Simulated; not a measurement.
Calculated with an electronic-structure code: ZrVF6, settings compared

input.yaml:

```yaml
crystal:
  lattice:
    - [0.0, 4.057092, 4.057092]
    - [4.057092, 0.0, 4.057092]
    - [4.057092, 4.057092, 0.0]
  atoms:
    - { symbol: V, position: [0.5, 0.5, 0.5] }
    - { symbol: F, position: [0.24318, 0.24318, 0.75682] }
    - { symbol: F, position: [0.75682, 0.75682, 0.24318] }
    - { symbol: F, position: [0.75682, 0.24318, 0.24318] }
    - { symbol: F, position: [0.24318, 0.75682, 0.75682] }
    - { symbol: F, position: [0.24318, 0.75682, 0.24318] }
    - { symbol: F, position: [0.75682, 0.24318, 0.75682] }
    - { symbol: Zr, position: [0.0, 0.0, 0.0] }
  symmetry: { tolerance: 0.0003 }
kpoints:
  mp_grid: { grid: [4, 4, 4], shift: [0, 0, 0] }
magnetization:
  spin_polarized: false
scf:
  occupations: { method: cold, width: 0.0127 }
hamiltonian:
  pseudopotentials: { kind: paw }
  xc: pbe
basis:
  ecutwfc: 420
output:
  forces: true
  stress: true
  eigenvalues: true
  write_density: true
  write_potential: true
  elf: true
  volumetric_format: npy
```

The command:

```bash
dft run input.yaml --threads 1 --pin off --max-ram 2560MiB --backend cpu --events-out ev --progress --plain --runs-dir out
```

Origin of the cell: a known structure type with other elements, at an estimated volume, so it need not be a known compound.

Output of this run (shortened):

```
SCF iter   1: F=—  HF=-11954.136264 eV  Δρ=4.73e-3  dr2=5.18e-2
SCF iter   2: F=—  HF=-11954.139719 eV  S|Δr|=    0.00e0  Δρ=3.83e-3  dr2=4.11e-2  defer=12
SCF iter   3: F=—  HF=-11954.138465 eV  S|Δr|=    0.00e0  Δρ=3.59e-3  dr2=2.80e-2  defer=12
SCF iter   4: F=—  HF=-11954.135542 eV  S|Δr|=    0.00e0  Δρ=2.15e-3  dr2=8.43e-3  defer=12
SCF iter   5: F=—  HF=-11954.135078 eV  S|Δr|=    0.00e0  Δρ=1.37e-3  dr2=3.00e-3  defer=12
SCF iter   6: F=—  HF=-11954.134818 eV  S|Δr|=    0.00e0  Δρ=8.58e-4  dr2=1.17e-3  defer=12
SCF iter   7: F=—  HF=-11954.134572 eV  S|Δr|=    0.00e0  Δρ=2.50e-4  dr2=9.75e-5  defer=12
SCF iter   8: F=—  HF=-11954.134334 eV  S|Δr|=    0.00e0  Δρ=7.57e-5  dr2=6.47e-6  defer=12
SCF iter   9: F=—  HF=-11954.134337 eV  S|Δr|=    0.00e0  Δρ=1.54e-5  dr2=1.34e-7  defer=12
SCF iter  10: F=-11954.134337 eV  HF=-11954.134337 eV  S|Δr|=    0.00e0  Δρ=1.48e-6  dr2=1.93e-9
SCF 1 converged in 10 iterations: F = -11954.134337 eV  dr2 = 1.93e-9
SCF converged after 10 iterations
Stability not checked: this state was not tested for a lower state beside it, because cold or Methfessel-Paxton smearing, or corrected tetrahedra, fill the levels in a way that the test cannot read (fill_not_monotonic; […]
Free energy (F): -11954.134337 eV
Harris-Foulkes:  -11954.134337 eV  (|F-HF|=4.48e-9)
Internal energy: -11954.134061 eV  (E = F + TS)
E sigma→0 (E₀):  -11954.134245 eV
Entropy (-TS):   -0.000276 eV (-0.034 meV/atom)
Fermi energy:    6.060266 eV
--- Per-component energies (eV) ---
  E_band       = -821.320505
  E_kinetic    = 1909.026828
  E_local      = -7359.419697  (includes V_loc(G=0)·N_el)
  E_nonlocal   = 475.708997
  E_hartree    = 2897.669169
  E_xc         = -768.457469
  E_vxc        = -966.329400  (∫ρ·V_xc dr)
  E_paw        = -5271.212258  (= ΣΔE_a)
  E_vpaw       = -675.657504  (= ΣTr[D̂ρ^β])
  E_aug_tail   = 0.012559  (compensation charges beyond the density's cutoff)
  E_ewald      = -3837.462190
  E_smearing   = -0.000276  (= −TS)
  Σ components = -11954.134337   (vs F -11954.134337, Δ=0.00e0)
--- Forces (eV/Å), atoms counted from 1 ---
  atom   1  V      0.000000    -0.000000    -0.000000
[… 2 lines left out …]
  atom   4  F      1.903905    -0.000000    -0.000000
  atom   5  F     -1.903905     0.000000    -0.000000
  atom   6  F      0.000000     1.903905     0.000000
  atom   7  F      0.000000    -1.903905     0.000000
  atom   8  Zr     0.000000    -0.000000    -0.000000
  max |Σ_I F_I| component: 6.65e-16 eV/Å
--- Stress (GPa, compression-positive) ---
        4.250330      -0.000000       0.000000
       -0.000000       4.250330       0.000000
        0.000000       0.000000       4.250330
  P = ⅓ Tr σ = 4.2503 GPa (42.503 kbar)
```

The same input was run again with these changes:

1. `accuracy` default → high; `hamiltonian.hubbard` default → { sites: [{ species: V, l: d, u_eff: 5.0 }], double_counting: fll }
2. `kpoints.mp_grid.grid` [4, 4, 4] → [3, 3, 3]
3. `crystal.symmetry` { tolerance: 0.0003 } → { detect: false }; typed moments: none
4. `scf.max_iter` default → 3

```tsv
run	end	SCF iterations	P (GPa)	max force component (eV/Å)	gap on mesh (eV)	moment (μB)	ΔE(σ→0) (meV/atom)
base	converged	10	4.25	1.904	–	–	0
1	converged	45	5.46	1.593	–	–	–
2	converged	11	4.37	1.856	–	–	5.78
3	converged	18	4.25	1.904	–	–	0.00
4	SCF not converged	3	–	–	–	–	–
```

Energies are compared only where functional, datasets, charge and starting cell are the same.

Not properties of the system: run 2 (too coarse or loose: `kpoints.mp_grid.grid` = [3, 3, 3]).

Caveats of the base run: no spin polarisation, so a magnetic state may lie lower; the k mesh is coarse if the cell is a metal.

Time of the base run: 4.1 s on 1 thread of Arm Neoverse V2 (shared host), peak memory 0.47 GiB, from the program's own first density.
